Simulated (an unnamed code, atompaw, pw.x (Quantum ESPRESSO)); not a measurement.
pw.x on bcc Ru: one setting changed

Potential: PAW, atompaw 4.2.0.5, PBEsol; core [Ar] 3d10, reference 4s2 4p6 4d7 5s1 5p0; waves: 4s (bound): rc 1.70 bohr; 5s (bound): rc 1.80 bohr; 4p (bound): rc 1.75 bohr; 5p (bound, empty): rc 2.35 bohr; 4d (bound): rc 2.15 bohr; 4d channel at 0.1 Ry: rc 2.15 bohr; local part: bessel scheme, radius 1.85 bohr; core correction: smooth core density matched at 2.30 bohr; augmentation: sinc compensation charge, radius 2.20 bohr; PAW radius 2.35 bohr; waves and projectors: custom polynom2 7 10 vanderbiltortho.

The reference run (k-mesh 15³, cutoffs 85/850 Ry, Fermi–Dirac 0.01 Ry, mixing_beta 0.4, conv_thr 1e-9, no spin) gives 3.95 GPa at 13.768 Å³/atom, where all-electron LAPW gives 0.38 GPa. This run, with its own iteration cap, changes degauss to 1e-05, a wrong or extreme entry chosen on purpose.

```
&control
  calculation='scf', prefix='x', pseudo_dir='./', outdir='./tmp', tstress=.true., disk_io='none'
/
&system
  ibrav=0, nat=1, ntyp=1, ecutwfc=85, ecutrho=850, nbnd=16,
  occupations='smearing', smearing='fd', degauss=1e-05
/
&electrons
  conv_thr=1e-09, mixing_beta=0.4, electron_maxstep=70
/
ATOMIC_SPECIES
Ru 1.0 Ru.UPF
CELL_PARAMETERS angstrom
  -1.50986096 1.50986096 1.50986096
  1.50986096 -1.50986096 1.50986096
  1.50986096 1.50986096 -1.50986096
ATOMIC_POSITIONS crystal
Ru 0.0000 0.0000 0.0000
K_POINTS automatic
15 15 15 0 0 0
```

```bash
pw.x < Ru.scf.in > Ru.scf.out
```

How does the run end?

It converges in 8 iterations; the free energy moves by +56.9 meV/atom and the pressure by -1.06 GPa. With next to no smearing the run approaches the zero-width result on this mesh, which converges more slowly with k-points.

```
Message from routine setup:
     using ibrav=0 with symmetry is DISCOURAGED, use correct ibrav instead
     lattice parameter (alat)  =       4.9419  a.u.
     unit-cell volume          =      92.9111 (a.u.)^3
     number of electrons       =        16.00
     number of Kohn-Sham states=           16
     kinetic-energy cutoff     =      85.0000  Ry
     charge density cutoff     =     850.0000  Ry
     scf convergence threshold =      1.0E-09
     Exchange-correlation= SLA PW PSX PSC
     number of k points=   120  Fermi-Dirac smearing, width (Ry)=  0.0000
     iteration #  1     ecut=    85.00 Ry     beta= 0.40
     total energy              =    -426.98952279 Ry
     estimated scf accuracy    <       0.10896409 Ry
     iteration #  2     ecut=    85.00 Ry     beta= 0.40
     total energy              =    -426.99975497 Ry
     estimated scf accuracy    <       0.00487906 Ry
     iteration #  3     ecut=    85.00 Ry     beta= 0.40
     total energy              =    -426.99897831 Ry
     estimated scf accuracy    <       0.00060514 Ry
     [... 2 iterations left out ...]
     iteration #  6     ecut=    85.00 Ry     beta= 0.40
     total energy              =    -426.99904048 Ry
     estimated scf accuracy    <       0.00000001 Ry
     iteration #  7     ecut=    85.00 Ry     beta= 0.40
     total energy              =    -426.99904048 Ry
     estimated scf accuracy    <          4.1E-09 Ry
     iteration #  8     ecut=    85.00 Ry     beta= 0.40
     the Fermi energy is    23.6252 ev
!    total energy              =    -426.99904048 Ry
     estimated scf accuracy    <          4.4E-12 Ry
     smearing contrib. (-TS)   =      -0.00000010 Ry
     The total energy is F=E-TS. E is the sum of the following terms:
     one-electron contribution =     -31.02304382 Ry
     hartree contribution      =      27.88799766 Ry
     xc contribution           =     -19.60915339 Ry
     ewald contribution        =    -163.26160526 Ry
     one-center paw contrib.   =    -240.99323557 Ry
     convergence has been achieved in   8 iterations
          total   stress  (Ry/bohr**3)                   (kbar)     P=       28.89
     Message from routine punch:
     Nothing written, as per user request (disk_io='none')
```

The run took about 40 s on one core of a shared host (Intel(R) Xeon(R) Platinum 8259CL CPU @ 2.50GHz, 96 threads, 755 GiB, load 44).

The version of Quantum ESPRESSO was 7.5.
